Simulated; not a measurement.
Method: PBE, scalar-relativistic; no spin polarisation; PAW, 420 eV, Γ-centred 10×10×10 mesh, 0.05 eV Gaussian smearing; PAW files: the program's generated set soft_2.

A crystal of composition XAl4, relaxed at this level of theory, gives this pattern between 10° and 80°.

Cu Kα1 powder pattern (kinematic, no thermal factors).
| 2θ (°) | relative intensity |
| --- | --- |
| 15.73 | 9 |
| 21.41 | 28 |
| 28.27 | 25 |
| 31.13 | 73 |
| 31.78 | 10 |
| 32.52 | 100 |
| 40.41 | 48 |
| 43.62 | 3 |
| 45.08 | 33 |
| 46.18 | 8 |
| 51.87 | 34 |
| 52.30 | 9 |
| 57.08 | 14 |
| 58.48 | 16 |
| 60.97 | 1 |
| 61.23 | 3 |
| 62.12 | 25 |
| 63.01 | 2 |
| 66.20 | 4 |
| 66.39 | 5 |
| 67.74 | 7 |
| 68.11 | 4 |
| 68.53 | 22 |
| 73.67 | 3 |
| 75.95 | 3 |
| 76.77 | 7 |
| 77.58 | 2 |

Which lattice and cell does the pattern come from?

Tetragonal, space group I4/mmm (No. 139), a = 4.460 Å, b = 4.460 Å, c = 11.255 Å, α = 90.00°, β = 90.00°, γ = 90.00°. The line positions fix the lattice at most, not the space group, and lines under 1 % of the strongest aren't listed; this is the group of the computed cell.

The calculation on XAl4, where X is one element, gave:

| Item | Value |
| --- | --- |
| Band gap | zero (metallic) |
| Density of states at the Fermi level | 0.29 states/(eV·atom) |
| Bader charges | X 1.27; Al -0.13, -0.51 e |
| Formation energy from the elements (0 K, uncorrected) | -0.23 eV/atom |
| Bulk modulus (Birch–Murnaghan) | 54 GPa |
| Pressure derivative B0′ | 4.3 |

Sites: X on 2a, Al on 4d, Al on 4e.

Which element is X?
A. Sr
B. Rb
C. Zr
D. Y

A. X is Sr, so the compound is SrAl4.

The compound is reported in the structure type of the start.

Wall times with 5 atoms in the input, where recorded: PBE fixed-volume relaxation (7 runs), 4.6 to 7.4 s each; PBE single point, 23 s. They ran on 4 threads of Intel Xeon 6975P-C (Granite Rapids). Launch command: `dft run input.yaml --threads 4 --pin off --max-ram 7168MiB --backend cpu --events-out ev --progress --plain --runs-dir out`. Each time covers all that its run computed. The hosts were shared, and the program was a development build.
